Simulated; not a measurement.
NbTe2: levels along high-symmetry lines

```yaml
crystal:
  lattice:
    - [3.68290, 0.00000, 0.00000]
    - [-1.84145, 3.18949, 0.00000]
    - [0.00000, 0.00000, 7.39518]
  atoms:
    - { symbol: Nb, position: [0.00000, 0.00000, 0.00000] }
    - { symbol: Te, position: [0.33333, 0.66667, 0.24930] }
    - { symbol: Te, position: [0.66667, 0.33333, 0.75070] }
```

Atom numbers follow the list: Nb1, Te2, Te3.

The cell was built from the CdI2 type and relaxed in the same program, and has space group P-3m1; it needn't be a known or the stable phase.

Spin polarisation is left out, and whether a magnetic state lies lower isn't shown here.

No spin–orbit coupling, which matters for the heavy atoms here.

Computed with DFT, PBE, all-electron LAPW, scalar-relativistic.

Numerical set-up: a Γ-centred 12×12×7 k mesh, Fermi–Dirac smearing of 0.03 eV, basis error target 1 meV/atom, no spin polarisation.

Points in fractions of the reciprocal vectors of this cell: Γ (0, 0, 0), M (0.5, 0, 0), K (0.333, 0.333, 0), A (0, 0, 0.5), L (0.5, 0, 0.5), H (0.333, 0.333, 0.5). The path joins them by straight lines in the order Γ–M–K–Γ–A–L–H–A–L; legs that retrace an earlier one aren't tabulated. Energies are in eV from the Fermi level.

Task: Is there a gap?

Result: none: with an odd electron count and no spin polarisation the bands can't all be full, a metal in this set-up (spin order or a larger cell could open a gap).

Task: List the levels between -20 and 5 eV at the symmetry points.

Result: 
Γ: -12.47, -11.46, -5.28, -2.02 (×2), -0.97, -0.49, 0.09 (×2), 1.11 (×2), 3.61 (×2)
M: -10.81, -10.56, -5.36, -4.10, -3.14, -2.41, -2.32, -0.81, -0.71, 1.50, 1.89, 3.00, 3.69, 4.83
K: -10.49 (×2), -4.33, -4.10 (×2), -2.77, -2.63 (×2), 1.25, 1.29 (×2), 2.68 (×2), 4.05
A: -12.29, -11.73, -4.42, -2.85, -2.01 (×2), 0.09 (×2), 0.31, 1.01 (×2), 3.79 (×2)
L: -10.88, -10.47, -5.34, -4.40, -3.24, -2.39, -1.59, -1.11, -0.52, 1.50, 1.99, 3.30, 3.71, 4.13, 4.50
H: -10.49 (×2), -4.14, -4.12 (×2), -3.11, -2.52 (×2), 0.84 (×2), 1.26, 3.45 (×2)

Timing: the run behind this (3 atoms in its input) took 1.9 min on one thread (processor not recorded). Launch command: `dft run input.yaml --threads 1 --pin off --max-ram 3072MiB --backend cpu --events-out ev --progress --plain --runs-dir out`. The program was a development build.
